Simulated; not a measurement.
## Gradients around a point defect in CsPbBr3 with Sr replacing Cs

Defect: Sr replacing Cs, cell charge +1, 20 atoms; a supercell of CsPbBr3 (cubic perovskite type, Pm-3m) built from an entry of the Crystallography Open Database (COD), with the ions relaxed around the defect (PBE).

Space group Im-3m (No. 229); a = 11.7400 Å.

```csv
site,Wyckoff,site symmetry,x,y,z
Sr,2a,m-3m,0.0000,0.0000,0.0000
Cs,6b,4/mm.m,0.0000,0.0000,0.5000
Pb,8c,.-3m,0.2500,0.2500,0.2500
Br,24h,m.m2,0.0000,0.2298,0.2298
```

One atom of each set is listed; the run and its k-mesh use a cell of 20 atoms with edges of 10.17, 10.17, 10.17 Å.

Computed with an electronic-structure code: DFT, r2SCAN, plane waves and PAW, scalar-relativistic, 500 eV cutoff, Γ-centred 2×2×2 k-points, Fermi–Dirac smearing 0.01 eV, cell charge +1.

V_zz is the principal component of the electric field gradient with the largest magnitude, η = (V_xx − V_yy)/V_zz and C_Q = eQV_zz/h.

Moments used: Q(87Sr) = 305.0 mb; Q(79Br) = 308.7 mb; Q(133Cs) = -3.430 mb. A dash for C_Q marks nuclei without such a moment.

The last gradient column comes from a run on the pure host: its own cell of 5 atoms at the same lattice, r2SCAN, 6×6×6 k-points, ions relaxed with PBE. Small differences can come from the two k-meshes.

Question: List the sites by distance from the defect with their parameters.

Answer: The run is not spin-polarised.

```json
{"site": "Sr", "atoms alike": "1", "distance (Å)": "0.00", "V_zz (10²¹ V/m²)": "0.00", "η": "–", "C_Q (MHz)": "0", "V_zz (η) in the pure host": "Cs 0.00"}
{"site": "Br", "atoms alike": "12", "distance (Å)": "3.81", "V_zz (10²¹ V/m²)": "14.68", "η": "0.50", "C_Q (MHz)": "110", "V_zz (η) in the pure host": "18.74 (0.00)"}
{"site": "Pb", "atoms alike": "4", "distance (Å)": "5.08", "V_zz (10²¹ V/m²)": "-8.00", "η": "0.00", "C_Q (MHz)": "–", "V_zz (η) in the pure host": "0.00"}
{"site": "Cs", "atoms alike": "3", "distance (Å)": "5.87", "V_zz (10²¹ V/m²)": "-3.02", "η": "0.00", "C_Q (MHz)": "0.251", "V_zz (η) in the pure host": "0.00"}
```

Against the pure host, among the host's own atoms, the gradient tensor moves most on Pb at 5.08 Å, by 8.00 along its most changed direction (V_zz from 0.00 to -8.00); on Cs, the farthest listed (5.87 Å), it moves by 3.02.

The impurity has 12 Br at 3.81 Å.

The defect repeats with the cell of 20 atoms, so it feels its images. Pb and Cs lie about as near to a second image as to the first, so V_zz and η there (zeros too) aren't those beside a lone defect. The relaxation keeps the site symmetry m-3m of the start, so the impurity can't leave its site; a start off the site could end lower. This high-symmetry form of CsPbBr3 is unstable when cold, to tilts of the octahedra. The symmetry of the cell holds that distortion back, wholly or in part, and it would change the field gradients, the more the larger the distortion. A uniform background compensates the cell's charge. Spin–orbit coupling is left out, which by the program's warning shifts gradients at and beside heavy atoms such as Pb by some per cent, and by up to a factor of two.

The run took 57 s of wall time (57 s of CPU time) and 2.6 GiB at its peak, on 1 thread of Arm Neoverse V2 (aarch64; 8 cores open to the job, memory cap 3.0 GiB, no GPU), a shared host with a load of 0.9 a core.
